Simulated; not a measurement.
# A plane-wave run on LaCuP

The input, for the program (plane waves, PAW):

```yaml
crystal:
  lattice:
    - [2.076789, 3.597104, 0.0]
    - [-2.076789, 3.597104, 0.0]
    - [0.0, 0.0, 6.734942]
  atoms:
    - { symbol: P, position: [0.3333, 0.3334, 0.226] }
    - { symbol: Cu, position: [0.3333, 0.3334, 0.631] }
    - { symbol: La, position: [0.0, 0.0, 0.0] }
  symmetry: { tolerance: 0.0003 }
kpoints:
  mp_grid: { grid: [7, 7, 4], shift: [0, 0, 0] }
  band_path:
    path:
      - [0.0, 0.0, 0.0]
      - [0.5, 0.5, 0.0]
      - [0.33333333, 0.66666667, 0.0]
      - [0.0, 0.0, 0.0]
      - [0.0, 0.0, 0.5]
      - [0.5, 0.5, 0.5]
      - [0.33333333, 0.66666667, 0.5]
      - [0.0, 0.0, 0.5]
      - [0.5, 0.5, 0.5]
      - [0.5, 0.5, 0.0]
      - [0.33333333, 0.66666667, 0.5]
    npoints: 6
magnetization:
  spin_polarized: false
scf:
  occupations: { method: tetrahedron }
  lower_state_search: "off"
  max_iter: 200
hamiltonian:
  pseudopotentials: { kind: paw }
  xc: r2scan
basis:
  ecutwfc: 500
  fft_grid_basis: typed
output:
  forces: true
  stress: true
  eigenvalues: true
  bader: true
  populations: true
  elf: true
  write_potential: true
  volumetric_format: npy
  dos:
    e_range: [-12, 8]
    de: 0.05
    projected: { site_lists: { Cu: [Cu], La: [La], P: [P] } }
checkpoint:
  read: saved_state
```

The run starts from an earlier solution of this cell. 

Output (shortened):

```
SCF iter   1: F=—  Δρ=9.90e-4  dr2=2.72e-3  dr2_τ=2.47e-4
SCF iter   2: F=—  Δρ=5.59e-4  dr2=9.11e-4  dr2_τ=4.72e-5
SCF iter   3: F=—  Δρ=2.96e-4  dr2=1.36e-4  dr2_τ=1.21e-6
SCF iter   4: F=—  Δρ=6.47e-4  dr2=2.87e-4  dr2_τ=1.84e-6  recentre
SCF iter   5: F=—  Δρ=1.13e-4  dr2=1.34e-5  dr2_τ=1.19e-6
SCF iter   6: F=—  Δρ=3.57e-5  dr2=1.90e-6  dr2_τ=2.80e-8
SCF iter   7: F=—  Δρ=8.26e-6  dr2=1.59e-7  dr2_τ=2.40e-9
SCF iter   8: F=-13654.6603 eV  Δρ=8.07e-6  dr2=7.17e-8  dr2_τ=2.35e-10
Free energy (F): -13654.6603 eV
Harris-Foulkes:  -13654.6603 eV  (|F-HF|=3.85e-8)
Internal energy: -13654.6605 eV  (E = F + TS)
E sigma→0 (E₀):  -13654.6603 eV
Entropy (-TS):   0.0001 eV (0.046 meV/atom)
Fermi energy:    5.2980 eV
--- Per-component energies (eV) ---
  E_band       = -675.4651
  E_kinetic    = 557.4207
  E_local      = -6896.3993  (includes V_loc(G=0)·N_el)
  E_nonlocal   = 532.8150
  E_hartree    = 3016.3096
  E_xc         = -268.4980
  E_vxc        = -341.9285  (∫ρ·V_xc dr)
  E_paw        = -7701.2470  (= ΣΔE_a)
  E_vpaw       = -579.9589  (= ΣTr[D̂ρ^β])
  E_aug_tail   = 0.0002  (compensation charges beyond the density's cutoff)
  E_vtau       = 19.9484  (kinetic-family band-sum trace: ∫τ·v_τ [+ j·A + Jᵃ·Aᵃ] dr)
  E_ewald      = -2894.7382
  E_core_change = -0.3234  (= ΣΔE_core)
  E_smearing   = 0.0001  (= −TS)
--- Forces (eV/Å), atoms counted from 1 ---
  atom   1  P      0.0000     0.0000     0.4180
  atom   2  Cu     0.0000     0.0000    -0.7495
  atom   3  La     0.0000     0.0000     0.3314
--- Stress (GPa, compression-positive) ---
        0.6684       0.0000       0.0000
        0.0000       0.6684       0.0000
        0.0000       0.0000     -11.6117
  P = ⅓ Tr σ = -3.4250 GPa (-34.250 kbar)
--- Bader charges: 3 sites ---
  site symbol  charge [e]  shift [e]
     0      P     -1.2205     0.0002
     1     Cu     -0.2898     0.0002
     2     La      1.5103     0.0000
```

Origin: a known structure type with other elements, at an estimated volume, so it need not be a known compound. Caveats: empty levels are not fully converged; forces and stress under tetrahedra may miss the slope of the energy; many states at the Fermi level without spin polarisation, so a magnetic state may lie lower; f levels without a U or exact exchange are poorly placed.

The run behind this (3 atoms in its input) took 47 s of wall time on one thread (processor not recorded). The program was a development build.
